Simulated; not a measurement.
# Si on Ag(111): change of the work function, part 2 of 5

Aim: the work function of Ag(111) at several coverages of Si (hcp site), and the dipole that each adsorbate carries.

Plane-wave DFT, PBE, built-in PAW.

So far, work function, upper face (eV): step 2 (the clean slab) 4.47.

### Step 3. Adsorbate added, k-mesh 4×4×1, coverage 0.111 ML

System of this step: Si/Ag(111). The cell holds 37 atoms: 36 Ag and 1 Si. Its edges and angles: a = 8.676 Å, b = 8.676 Å, c = 27.268 Å, α = 90.0°, β = 90.0°, γ = 60.0°. Vacuum lies along c.

The clean slab as it ended is repeated in the plane and the adsorbate is set on one face; the cell's size fixes the coverage, and the k-mesh shrinks with it to keep the sampling density about even. Adsorbate and upper layers relax, since the dipole depends on the height.

The input, input.yaml:

```yaml
crystal:
  lattice:
    - [8.6762002052, 1.0e-10, 0.0]
    - [4.3381001025, 7.5138097861, 0.0]
    - [0.0, 0.0, 27.2677377182]
  atoms:
    - { symbol: Ag, position: [0.0, 0.0, 0.3300603847] }
    - { symbol: Ag, position: [0.1111111111, 0.1111111111, 0.4166595234] }
    - { symbol: Ag, position: [0.2222222222, 0.2222222222, 0.5042604991] }
    - { symbol: Ag, position: [0.0, 0.0, 0.5926872785] }
    - { symbol: Ag, position: [0.0, 0.3333333333, 0.3300603847] }
    - { symbol: Ag, position: [0.1111111111, 0.4444444444, 0.4166595234] }
    - { symbol: Ag, position: [0.2222222222, 0.5555555556, 0.5042604991] }
    - { symbol: Ag, position: [0.0, 0.3333333333, 0.5926872785] }
    - { symbol: Ag, position: [0.0, 0.6666666667, 0.3300603847] }
    - { symbol: Ag, position: [0.1111111111, 0.7777777778, 0.4166595234] }
    - { symbol: Ag, position: [0.2222222222, 0.8888888889, 0.5042604991] }
    - { symbol: Ag, position: [0.0, 0.6666666667, 0.5926872785] }
    - { symbol: Ag, position: [0.3333333333, 0.0, 0.3300603847] }
    - { symbol: Ag, position: [0.4444444444, 0.1111111111, 0.4166595234] }
    - { symbol: Ag, position: [0.5555555556, 0.2222222222, 0.5042604991] }
    - { symbol: Ag, position: [0.3333333333, 0.0, 0.5926872785] }
    - { symbol: Ag, position: [0.3333333333, 0.3333333333, 0.3300603847] }
    - { symbol: Ag, position: [0.4444444444, 0.4444444444, 0.4166595234] }
    - { symbol: Ag, position: [0.5555555556, 0.5555555556, 0.5042604991] }
    - { symbol: Ag, position: [0.3333333333, 0.3333333333, 0.5926872785] }
    - { symbol: Ag, position: [0.3333333333, 0.6666666667, 0.3300603847] }
    - { symbol: Ag, position: [0.4444444444, 0.7777777778, 0.4166595234] }
    - { symbol: Ag, position: [0.5555555556, 0.8888888889, 0.5042604991] }
    - { symbol: Ag, position: [0.3333333333, 0.6666666667, 0.5926872785] }
    - { symbol: Ag, position: [0.6666666667, 0.0, 0.3300603847] }
    - { symbol: Ag, position: [0.7777777778, 0.1111111111, 0.4166595234] }
    - { symbol: Ag, position: [0.8888888889, 0.2222222222, 0.5042604991] }
    - { symbol: Ag, position: [0.6666666667, 0.0, 0.5926872785] }
    - { symbol: Ag, position: [0.6666666667, 0.3333333333, 0.3300603847] }
    - { symbol: Ag, position: [0.7777777778, 0.4444444444, 0.4166595234] }
    - { symbol: Ag, position: [0.8888888889, 0.5555555556, 0.5042604991] }
    - { symbol: Ag, position: [0.6666666667, 0.3333333333, 0.5926872785] }
    - { symbol: Ag, position: [0.6666666667, 0.6666666667, 0.3300603847] }
    - { symbol: Ag, position: [0.7777777778, 0.7777777778, 0.4166595234] }
    - { symbol: Ag, position: [0.8888888889, 0.8888888889, 0.5042604991] }
    - { symbol: Ag, position: [0.6666666667, 0.6666666667, 0.5926872785] }
    - { symbol: Si, position: [0.2222222222, 0.2222222222, 0.6699396153] }
kpoints:
  mp_grid: { grid: [4, 4, 1] }
hamiltonian:
  xc: pbe
scf:
  occupations: { method: fermi_dirac, width: 0.1 }
  convergence: { dr2_threshold: 1.0e-08 }
efield:
  axis: 3
  dipole_correction: true
  ramp_position: 0.97
  ramp_width: 0.06
relax:
  f_tol: 0.02
  max_steps: 60
  constraints:
    - { sites: [0, 1, 4, 5, 8, 9, 12, 13, 16, 17, 20, 21, 24, 25, 28, 29, 32, 33] }
output:
  bader: true
  write_potential: true
  write_density: true
  volumetric_format: npy
```

On the command line:

```console
$ dft run input.yaml --threads 4 --pin off --max-ram 12288MiB --backend cpu --events-out ev --progress --plain --runs-dir out
```

Numbers of over 12 decimals in the logs are rounded to 6 here.

The log of the run:

```text
[...]
Crystal: 37 atoms, lattice volume = 1777.620 Å³
Basis set: ecut = 420 eV, 34825 PW (Γ), exchange–correlation on 120×120×384 points (8 copies of the dense FFT grid, shifted against one another)
Bands: 413, of which v1, the nominal top of the filled ones, is band 344 counted from 1 (343 counted from 0)
Symmetry: 6 space group operations
[...]
k-points: 4 of 16 (time reversal used)
[...]
SCF iter   1: F=—  HF=-273887.983451 eV  |F-HF|=—  |Δ(HF+E_count)|=         —  Δρ=1.33e-3  dr2=1.93e-1  ethr=1.77e-3  p=-0.009 e·Å  D=-9.07e-4 V/Å  ΔV_dip=0.02 eV  dr2_dipole=7.27e-2  V_vac-E_F(+/−)=4.43/4.40 eV  ⟨swp⟩=6.2  Hψ=6357  notcnv=0  defer=172
[...]
SCF iter  10: F=-273888.020950 eV  HF=-273888.020950 eV  |F-HF|=1.80e-9  |Δ(HF+E_count)|=   4.00e-8  Δρ=4.00e-7  dr2=3.51e-9  ethr=1.45e-12  p=-0.056 e·Å  D=-5.73e-3 V/Å  ΔV_dip=0.16 eV  dr2_dipole=1.74e-12  V_vac-E_F(+/−)=4.61/4.45 eV  ⟨swp⟩=8.0  Hψ=9635  notcnv=0
SCF 1 converged in 10 iterations: F = -273888.020950 eV  dr2 = 3.51e-9
[...]
relax step   1: F+E_penalty+E_count = -273888.02094954 eV  Δ(F+E_penalty+E_count) = +0.000e0 eV  max|allowed force component| = 1.353e0 eV/Å  Δτ_max = 0.0000 Å  (10 SCF iters, accepted)
[...]
SCF iter  10: F=-273888.247459 eV  HF=-273888.247459 eV  |F-HF|=1.37e-8  |Δ(HF+E_count)|=   2.14e-8  Δρ=2.35e-7  dr2=1.62e-9  ethr=1.45e-12  p=-0.066 e·Å  D=-6.73e-3 V/Å  ΔV_dip=0.18 eV  dr2_dipole=6.74e-11  V_vac-E_F(+/−)=4.64/4.46 eV  ⟨swp⟩=8.0  Hψ=9528  notcnv=0
SCF 2 converged in 10 iterations: F = -273888.247459 eV  dr2 = 1.62e-9
[...]
relax step   2: F+E_penalty+E_count = -273888.24745923 eV  Δ(F+E_penalty+E_count) = -2.265e-1 eV  max|allowed force component| = 4.353e-1 eV/Å  Δτ_max = 0.1949 Å  (10 SCF iters, accepted)
SCF iter   1: F=—  HF=-273888.275887 eV  |F-HF|=—  |Δ(HF+E_count)|=         —  Δρ=1.01e-3  dr2=2.25e-2  ethr=1.19e-4  p=-0.066 e·Å  D=-6.73e-3 V/Å  ΔV_dip=0.18 eV  dr2_dipole=1.86e-4  V_vac-E_F(+/−)=4.64/4.46 eV  ⟨swp⟩=4.5  Hψ=3272  notcnv=0  defer=186
[...]
SCF iter   9: F=-273888.271927 eV  HF=-273888.271927 eV  |F-HF|=2.50e-8  |Δ(HF+E_count)|=   4.60e-9  Δρ=3.79e-7  dr2=3.71e-9  ethr=1.45e-12  p=-0.063 e·Å  D=-6.45e-3 V/Å  ΔV_dip=0.18 eV  dr2_dipole=7.81e-11  V_vac-E_F(+/−)=4.63/4.46 eV  ⟨swp⟩=8.0  Hψ=9659  notcnv=0
SCF 3 converged in 9 iterations: F = -273888.271927 eV  dr2 = 3.71e-9
relax step   3: F+E_penalty+E_count = -273888.27192719 eV  Δ(F+E_penalty+E_count) = -2.447e-2 eV  max|allowed force component| = 4.440e-2 eV/Å  Δτ_max = 0.1261 Å  (9 SCF iters, accepted)
SCF iter   1: F=—  HF=-273888.271021 eV  |F-HF|=—  |Δ(HF+E_count)|=         —  Δρ=2.37e-4  dr2=8.21e-4  ethr=1.69e-6  p=-0.063 e·Å  D=-6.45e-3 V/Å  ΔV_dip=0.18 eV  dr2_dipole=8.61e-8  V_vac-E_F(+/−)=4.64/4.46 eV  ⟨swp⟩=3.8  Hψ=4160  notcnv=0  defer=186
[...]
SCF iter   8: F=-273888.272835 eV  HF=-273888.272835 eV  |F-HF|=1.10e-8  |Δ(HF+E_count)|=   1.65e-8  Δρ=1.90e-7  dr2=8.93e-10  ethr=1.45e-12  p=-0.064 e·Å  D=-6.50e-3 V/Å  ΔV_dip=0.18 eV  dr2_dipole=7.61e-11  V_vac-E_F(+/−)=4.64/4.46 eV  ⟨swp⟩=8.0  Hψ=9516  notcnv=0
SCF 4 converged in 8 iterations: F = -273888.272835 eV  dr2 = 8.93e-10
relax step   4: F+E_penalty+E_count = -273888.27283468 eV  Δ(F+E_penalty+E_count) = -9.075e-4 eV  max|allowed force component| = 1.656e-2 eV/Å  Δτ_max = 0.0133 Å  (8 SCF iters, accepted)
NSCF: frozen V_eff on 4 k-points
[...]
WARN: The output density's exchange-correlation potential varies sharply where the density is thin. Do not read a vacuum level from v_tot or v_xc, or from such a field of the output density. On a cell that repeats whose density bears no net charge and no dipole along the vacuum's axis use v_es (v_loc + v_h of the components); under efield.dipole_correction with no amplitude use v_es + v_field, which holds any externa [...]
SCF converged after 8 iterations
Free energy (F): -273888.272835 eV
[...]
Internal energy: -273887.825522 eV  (E = F + TS)
E sigma→0 (E₀):  -273888.049178 eV
Entropy (-TS):   -0.447313 eV (-12.090 meV/atom)
Fermi energy:    3.173755 eV
Dipole field:    D = -0.006502 V/Å  (p = -0.063878 e·Å, saw-weighted, corrected)
Work function:   Φ+ = 4.6360 eV   Φ− = 4.4587 eV
[...]
--- Forces (eV/Å), atoms counted from 1 ---
  atom   1  Ag    -0.02202449    -0.01271585    -0.14915319
  atom   2  Ag    -0.01198412    -0.00691903     0.15930104
  atom   3  Ag    -0.00000000     0.00000000     0.01619838
  atom   4  Ag     0.00280379     0.00161877    -0.00354347
  atom   5  Ag     0.01590036    -0.00918008    -0.15075683
  atom   6  Ag    -0.00000000     0.01383806     0.15930104
  atom   7  Ag    -0.00425698    -0.00194048     0.00516027
  atom   8  Ag     0.01434226    -0.00828051    -0.00815955
  atom   9  Ag    -0.00000000     0.02543169    -0.14915319
  atom  10  Ag    -0.04237768     0.02446676     0.15015160
  atom  11  Ag    -0.00044798     0.00465689     0.00516027
  atom  12  Ag     0.00000000    -0.00323754    -0.00354347
  atom  13  Ag    -0.00000000     0.01836015    -0.15075683
  atom  14  Ag     0.01198412    -0.00691903     0.15930104
  atom  15  Ag    -0.00380900    -0.00271641     0.00516027
  atom  16  Ag    -0.00000000     0.01656101    -0.00815955
  atom  17  Ag    -0.01590036    -0.00918008    -0.15075683
  atom  18  Ag     0.03165555     0.01827634     0.11699509
  atom  19  Ag    -0.00000000     0.00000000     0.00262630
  atom  20  Ag    -0.01434226    -0.00828051    -0.00815955
  atom  21  Ag     0.01370653    -0.00791347    -0.12873113
  atom  22  Ag     0.00000000    -0.03655268     0.11699509
  atom  23  Ag     0.00044798     0.00465689     0.00516027
  atom  24  Ag    -0.00323998     0.00187060    -0.00236250
  atom  25  Ag     0.02202449    -0.01271585    -0.14915319
  atom  26  Ag     0.00000000    -0.04893352     0.15015160
  atom  27  Ag     0.00380900    -0.00271641     0.00516027
  atom  28  Ag    -0.00280379     0.00161877    -0.00354347
  atom  29  Ag    -0.00000000     0.01582694    -0.12873113
  atom  30  Ag    -0.03165555     0.01827634     0.11699509
  atom  31  Ag     0.00425698    -0.00194048     0.00516027
  atom  32  Ag     0.00000000    -0.00374120    -0.00236250
  atom  33  Ag    -0.01370653    -0.00791347    -0.12873113
  atom  34  Ag     0.04237768     0.02446676     0.15015160
  atom  35  Ag    -0.00000000    -0.00000000     0.00256288
  atom  36  Ag     0.00323998     0.00187060    -0.00236250
  atom  37  Si     0.00000000     0.00000000    -0.00355080
  max |Σ_I F_I| component: 2.15e-5 eV/Å
--- Band table (eV) ---
  k-point 0: bands = [... 340 lower, 2.2683, 2.2683, 2.3044, 2.6268, 2.7103, 2.7103, 2.7487, 3.4903, ... 65 higher]
  k-point 1: bands = [... 340 lower, 2.1637, 2.2786, 2.4828, 2.5700, 3.1365, 3.2666, 3.5826, 3.8454, ... 65 higher]
  k-point 2: bands = [... 340 lower, 2.8902, 2.9230, 3.1293, 3.2413, 3.3082, 3.4230, 3.4763, 3.5884, ... 65 higher]
  k-point 3: bands = [... 340 lower, 2.9104, 3.0406, 3.0675, 3.2223, 3.3129, 3.5398, 3.6137, 3.6323, ... 65 higher]
--- Relaxed structure (4 steps of the walk, 4 accepted, 0 SCFs on fresh bases) ---
  F+E_penalty+E_count = -273888.27283468 eV   max|allowed force component| = 1.656e-2 eV/Å
  atoms:
[...]
- { symbol: Ag, position: [0.111111, 0.111111, 0.416660] }
    - { symbol: Ag, position: [0.222222, 0.222222, 0.504472] }
    - { symbol: Ag, position: [0.000266022, 0.000266022, 0.593848] }
    - { symbol: Ag, position: [2.222225181647275e-11, 0.333333, 0.330060] }
    - { symbol: Ag, position: [0.111111, 0.444444, 0.416660] }
    - { symbol: Ag, position: [0.222319, 0.555392, 0.504134] }
    - { symbol: Ag, position: [-0.00869025, 0.337678, 0.593757] }
    - { symbol: Ag, position: [-1.1111056519297335e-11, 0.666667, 0.330060] }
    - { symbol: Ag, position: [0.111111, 0.777778, 0.416660] }
    - { symbol: Ag, position: [0.222319, 0.888956, 0.504134] }
    - { symbol: Ag, position: [0.000266022, 0.666135, 0.593848] }
    - { symbol: Ag, position: [0.333333, 2.2222228436776168e-11, 0.330060] }
    - { symbol: Ag, position: [0.444444, 0.111111, 0.416660] }
    - { symbol: Ag, position: [0.555392, 0.222319, 0.504134] }
    - { symbol: Ag, position: [0.337678, -0.00869025, 0.593757] }
    - { symbol: Ag, position: [0.333333, 0.333333, 0.330060] }
    - { symbol: Ag, position: [0.444444, 0.444444, 0.416660] }
    - { symbol: Ag, position: [0.555556, 0.555556, 0.504403] }
    - { symbol: Ag, position: [0.337678, 0.337678, 0.593757] }
    - { symbol: Ag, position: [0.333333, 0.666667, 0.330060] }
    - { symbol: Ag, position: [0.444444, 0.777778, 0.416660] }
    - { symbol: Ag, position: [0.555392, 0.888956, 0.504134] }
    - { symbol: Ag, position: [0.333516, 0.666575, 0.592143] }
    - { symbol: Ag, position: [0.666667, -1.1111107654569529e-11, 0.330060] }
    - { symbol: Ag, position: [0.777778, 0.111111, 0.416660] }
    - { symbol: Ag, position: [0.888956, 0.222319, 0.504134] }
    - { symbol: Ag, position: [0.666135, 0.000266022, 0.593848] }
    - { symbol: Ag, position: [0.666667, 0.333333, 0.330060] }
    - { symbol: Ag, position: [0.777778, 0.444444, 0.416660] }
    - { symbol: Ag, position: [0.888956, 0.555392, 0.504134] }
    - { symbol: Ag, position: [0.666575, 0.333516, 0.592143] }
    - { symbol: Ag, position: [0.666667, 0.666667, 0.330060] }
    - { symbol: Ag, position: [0.777778, 0.777778, 0.416660] }
    - { symbol: Ag, position: [0.888889, 0.888889, 0.505447] }
    - { symbol: Ag, position: [0.666575, 0.666575, 0.592143] }
    - { symbol: Si, position: [0.222222, 0.222222, 0.658350] }
--- Bader charges: 37 sites ---
  site symbol  charge [e]  shift [e]
     0     Ag     -0.0172     0.0000
     1     Ag      0.0240     0.0000
     2     Ag      0.0136     0.0000
     3     Ag      0.0139     0.0000
     4     Ag     -0.0160     0.0000
     5     Ag      0.0240     0.0000
     6     Ag      0.0010     0.0000
     7     Ag     -0.1414     0.0002
     8     Ag     -0.0172     0.0000
     9     Ag      0.0163     0.0000
    10     Ag      0.0010     0.0000
    11     Ag      0.0139     0.0000
    12     Ag     -0.0160     0.0000
    13     Ag      0.0240     0.0000
    14     Ag      0.0010     0.0000
    15     Ag     -0.1413     0.0002
    16     Ag     -0.0160     0.0000
    17     Ag      0.0194     0.0000
    18     Ag      0.0264     0.0000
    19     Ag     -0.1414     0.0002
    20     Ag     -0.0181     0.0000
    21     Ag      0.0194     0.0000
    22     Ag      0.0010     0.0000
    23     Ag     -0.0073     0.0000
    24     Ag     -0.0172     0.0000
    25     Ag      0.0163     0.0000
    26     Ag      0.0010     0.0000
    27     Ag      0.0139     0.0000
    28     Ag     -0.0181     0.0000
    29     Ag      0.0194     0.0000
    30     Ag      0.0010     0.0000
    31     Ag     -0.0073     0.0000
    32     Ag     -0.0181     0.0000
    33     Ag      0.0163     0.0000
    34     Ag      0.0141     0.0000
    35     Ag     -0.0073     0.0000
    36     Si      0.3183     0.0006
  estimated error of the sums over rays = 3.2e-4 e
```

It took 6.5 min on 4 threads of Intel Xeon Platinum 8259CL at 2.50GHz (Skylake/Cascade Lake), shared host; peak memory 9.6 GiB.

Relaxation path:

```
step  energy less that of the first step (eV)  largest force component (eV/Å)
   1                                   0.0000                          1.3526
   2                                  -0.2265                          0.4353
   3                                  -0.2510                          0.0444
   4                                  -0.2519                          0.0166
```

Forces are held to the 6 operations that the run works with; a distortion that breaks them can't arise in this run.

The atoms that moved most (Å):

```
atom      dx      dy      dz  length
Si37   0.000   0.000  -0.316   0.316
 Ag8  -0.057   0.033   0.029   0.072
Ag16   0.000  -0.065   0.029   0.072
Ag20   0.057   0.033   0.029   0.072
Ag35   0.000   0.000   0.032   0.032
Ag12   0.000  -0.004   0.032   0.032
 Ag4   0.003   0.002   0.032   0.032
Ag28  -0.003   0.002   0.032   0.032
```

The relaxed structure:

```
Ag Si
1.0
     8.67620    0.00000    0.00000
     4.33810    7.51381    0.00000
     0.00000    0.00000   27.26774
Ag Si
36 1
Direct
  0.00000 0.00000 0.33006
  0.11111 0.11111 0.41666
  0.22222 0.22222 0.50447
  0.00027 0.00027 0.59385
  0.00000 0.33333 0.33006
  0.11111 0.44444 0.41666
  0.22232 0.55539 0.50413
  0.99131 0.33768 0.59376
  0.00000 0.66667 0.33006
  0.11111 0.77778 0.41666
  0.22232 0.88896 0.50413
  0.00027 0.66613 0.59385
  0.33333 0.00000 0.33006
  0.44444 0.11111 0.41666
  0.55539 0.22232 0.50413
  0.33768 0.99131 0.59376
  0.33333 0.33333 0.33006
  0.44444 0.44444 0.41666
  0.55556 0.55556 0.50440
  0.33768 0.33768 0.59376
  0.33333 0.66667 0.33006
  0.44444 0.77778 0.41666
  0.55539 0.88896 0.50413
  0.33352 0.66658 0.59214
  0.66667 0.00000 0.33006
  0.77778 0.11111 0.41666
  0.88896 0.22232 0.50413
  0.66613 0.00027 0.59385
  0.66667 0.33333 0.33006
  0.77778 0.44444 0.41666
  0.88896 0.55539 0.50413
  0.66658 0.33352 0.59214
  0.66667 0.66667 0.33006
  0.77778 0.77778 0.41666
  0.88889 0.88889 0.50545
  0.66658 0.66658 0.59214
  0.22222 0.22222 0.65835
```

This step gave:

| Property | Result |
| --- | --- |
| energy at zero smearing | -273888.0492 eV |
| work function, upper face | 4.636 eV |
| work function, lower face | 4.459 eV |
| dipole along the normal | -0.06388 e·Å |
| step between the vacuum levels | 0.1773 eV |

Running mean over 2.361 Å of the planar mean; the ramp of the sawtooth is left out. Table of electron's electrostatic potential energy less the Fermi level by z:

```
z (Å)  electron's electrostatic potential energy less the Fermi level (eV)
  3.5                                                                 4.46
  4.0                                                                 4.46
  4.5                                                                 4.46
  5.0                                                                 4.45
  5.5                                                                 4.44
  6.0                                                                 4.38
  6.5                                                                 4.20
  7.0                                                                 3.49
  7.5                                                                 1.21
  8.0                                                                -2.23
  8.5                                                                -4.93
  9.0                                                                -5.84
  9.5                                                                -5.99
 10.0                                                                -6.02
 10.5                                                                -6.05
 11.0                                                                -6.06
 11.5                                                                -6.03
 12.0                                                                -5.91
 12.5                                                                -5.82
 13.0                                                                -5.86
 13.5                                                                -5.96
 14.0                                                                -5.93
 14.5                                                                -5.71
 15.0                                                                -5.60
 15.5                                                                -5.74
 16.0                                                                -5.94
 16.5                                                                -5.75
 17.0                                                                -4.09
 17.5                                                               -0.959
 18.0                                                                 1.85
 18.5                                                                 3.11
 19.0                                                                 3.74
 19.5                                                                 4.25
 20.0                                                                 4.52
 20.5                                                                 4.60
 21.0                                                                 4.63
 21.5                                                                 4.63
 22.0                                                                 4.64
 22.5                                                                 4.64
 23.0                                                                 4.64
 23.5                                                                 4.64
 24.0                                                                 4.64
```

The relaxation took 4 steps and lowered the energy by 0.25 eV; the largest force on the free atoms ends at 0.017 eV/Å.

The covered face has 4.64 eV, +0.17 eV against the clean one; the bare back face has moved by +0.01 eV, a measure of how thin the slab is.

[end of part 2 of 5]

[Logs are printed without paths, hosts, clocks, repeated set-up lines and the standing remarks that a program may print on its own settings, such as how far it seeks lower states.]

[Hosts, paths, dates, database ids (printed as entryN), source tags and the programs' standing remarks are cut or masked in the printed files.]

[Maps of the electrostatic potential energy from the program leave out the sawtooth potential of an applied field or a dipole correction, so their vacuum need not be flat; planar profiles and work functions include it.]
